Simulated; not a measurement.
## RbCl (rocksalt): gap against strain (xy shear, engineering strain (angle))

Rocksalt RbCl, relaxed with r2SCAN, then strained (xy shear, engineering strain (angle); angles, axes as in the cell below) with the atoms relaxed again within the symmetry that is left. The symmetry is Fm-3m (No. 225, cubic); conventional cell a = 6.612 Å, 36.13 Å³ an atom. Rb has 6 Cl at 3.31 Å; Cl has 6 Rb at 3.31 Å. The values are computed, spin-unpolarised, and not measurements.

```xyz
2
Lattice="0.0000 3.3058 3.3058 3.3058 0.0000 3.3058 3.3058 3.3058 0.0000" Properties=species:S:1:pos:R:3 pbc="T T T"
Rb    0.0000    0.0000    0.0000
Cl    3.3058    3.3058    3.3058
```

Gaps are the least over each mesh (PBE 6×6×6, r2SCAN 6×6×6, HSE06 4×4×4 when unstrained) and the special points, which keep their unstrained names; stress is the change from the unstrained cell, compression positive.

```tsv
strain (%)	gap, PBE (eV)	gap, r2SCAN (eV)	gap, HSE06 (eV)	edges, HSE06	xy stress, r2SCAN (GPa)	energy rise, r2SCAN (meV/atom)
-2.11	4.942	5.541	6.234	Γ	+0.10	0.2
-1.34	4.948	5.547	6.240	Γ	+0.06	0.1
0.0	4.957	5.556	6.250	Γ	0.00	0.0
+0.61	4.953	5.552	6.246	Γ	-0.03	0.0
+2.38	4.940	5.539	6.232	Γ	-0.11	0.3
+3.0	4.934	5.534	6.227	Γ	-0.14	0.5
```

The meshes of the hybrids are coarse, so their gaps aren't converged to the digits shown.

Wall-clock times with 2 atoms in the input: PBE single point (6 runs), 0.84 to 2 s each; r2SCAN single point (6 runs), 1.9 to 5 s each; HSE06 single point (6 runs), 12 to 28 s each. They ran on 2 to 4 threads of various AMD EPYC and Arm Neoverse processors (where recorded). This isn't a like-for-like benchmark. Some hosts were shared with other jobs. The program was a development build.
